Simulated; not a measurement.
# Pt vacancy in LaPt2

Level of theory: PBEsol, no spin polarisation, scalar-relativistic; plane waves to 420 eV (PAW set soft_2), k-mesh 3×3×3.

The relaxed host crystal (no gap at this level of theory):

```
La Pt
1.0
     0.00000    3.87368    3.87368
     3.87368    0.00000    3.87368
     3.87368    3.87368    0.00000
La Pt
2 4
Direct
  0.75000 0.75000 0.75000
  0.50000 0.50000 0.50000
  0.12500 0.12500 0.12500
  0.62500 0.12500 0.12500
  0.12500 0.62500 0.12500
  0.12500 0.12500 0.62500
```

Supercell of 24 atoms, rows of the matrix [[-1,1,1],[-1,1,-1],[-1,-1,1]] times the cell vectors; Pt vacancy at (0.125, 0.125, 0.125) in fractions of the cell above. Atoms are relaxed at the host's cell, from a start shaken by 0.05 Å near the defect.

Distances from the empty Pt site (Å), by shell of the perfect crystal:

```
shell  perfect crystal  relaxed, charge 0
 6 Pt             2.74               2.71
 6 La             3.21               3.18
```

```json
{"charge": "0", "gap of the cell on the mesh (eV)": "0.00"}
```

Formation energy of the neutral defect: 2.71 eV, taking atoms from and to the elements' standard states (no corrections for gases), so it belongs to those chemical potentials alone.

Relaxed cell at charge 0:

```
LaPt2 V_Pt charge 0
1.0
     7.7474    0.0000    0.0000
     0.0000   -7.7474    0.0000
     0.0000    0.0000   -7.7474
La Pt
8 15
Direct
  0.7498 0.7522 0.7509
  0.2478 0.2542 0.7465
  0.2481 0.7492 0.2521
  0.7529 0.2539 0.2521
  0.5022 0.9998 0.9974
  0.0038 0.4981 0.0031
  0.0033 0.0043 0.4966
  0.4976 0.4986 0.4965
  0.6259 0.8760 0.3746
  0.6258 0.3764 0.8742
  0.1255 0.8760 0.8742
  0.1267 0.1288 0.1270
  0.6256 0.6245 0.1261
  0.6257 0.1280 0.6226
  0.1248 0.6235 0.6215
  0.3732 0.3752 0.1272
  0.8774 0.8764 0.1262
  0.8783 0.3770 0.6214
  0.3739 0.8762 0.6226
  0.3731 0.1288 0.3735
  0.8786 0.6234 0.3748
  0.8777 0.1283 0.8744
  0.3737 0.6242 0.8744
```

Caveats: small supercell, so energies and levels can be off by tenths of an eV; one random start near the defect, so other minima are possible.

Wall times, where recorded: PBEsol single point (24 atoms), 5.7 s; PBEsol cell relaxation (6 atoms), 13 s; PBEsol relaxation (23 atoms), 3.7 min. They ran on 8 threads of Arm Neoverse V1. Launch command: `dft run input.yaml --threads 8 --pin off --max-ram 14336MiB --backend cpu --events-out ev --progress --plain --runs-dir out`. The times give a sense of scale, and aren't a controlled comparison. The machines were shared, and the program was a development build.
